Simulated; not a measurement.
# Structure relaxation of GeCl3

All numbers below come from an electronic-structure code, DFT PBE, scalar-relativistic, plane waves, PAW. Cutoff 420 eV, Γ-centred k mesh, Gaussian smearing, no spin polarisation in the final step.

A relaxed cell is given with its space group left out.

```yaml
crystal:
  lattice:
    - [3.24559, 1.87384, 5.67864]
    - [-3.24559, 1.87384, 5.67864]
    - [0.00000, -3.74769, 5.67864]
  atoms:
    - { symbol: Ge, position: [0.00000, 0.00000, 0.00000] }
    - { symbol: Ge, position: [0.50000, 0.50000, 0.50000] }
    - { symbol: Cl, position: [0.62699, 0.87301, 0.25000] }
    - { symbol: Cl, position: [0.25000, 0.62699, 0.87301] }
    - { symbol: Cl, position: [0.87301, 0.25000, 0.62699] }
    - { symbol: Cl, position: [0.37301, 0.12699, 0.75000] }
    - { symbol: Cl, position: [0.75000, 0.37301, 0.12699] }
    - { symbol: Cl, position: [0.12699, 0.75000, 0.37301] }
```

The zero of energy is the elements' standard structures at the same level (Cl₂ as a molecule); no fitted shifts are applied.

Task: What space group does it have?

Result: R-3c (No. 167). Conventional cell: a = 6.491 Å, c = 17.036 Å. Ge has 6 Cl at 2.48 Å; Cl is coordinated by 2 Ge at 2.48 Å.

Task: How far does it lie from the elements in energy?

Result: -0.67 eV/atom.

Task: Is it a metal?

Result: Yes, bands cross the Fermi level on the 6×6×6 mesh.

The final run used a 6×6×6 mesh on its 8-atom cell and 0.10 eV smearing. For metals, differences of a few meV/atom aren't resolved. The cell came from a trial start, so GeCl3 may not exist in this structure.

Cost: 3 runs of about 1.5 core-minutes in all, on Intel Xeon 6975P-C (Granite Rapids) (shared hosts).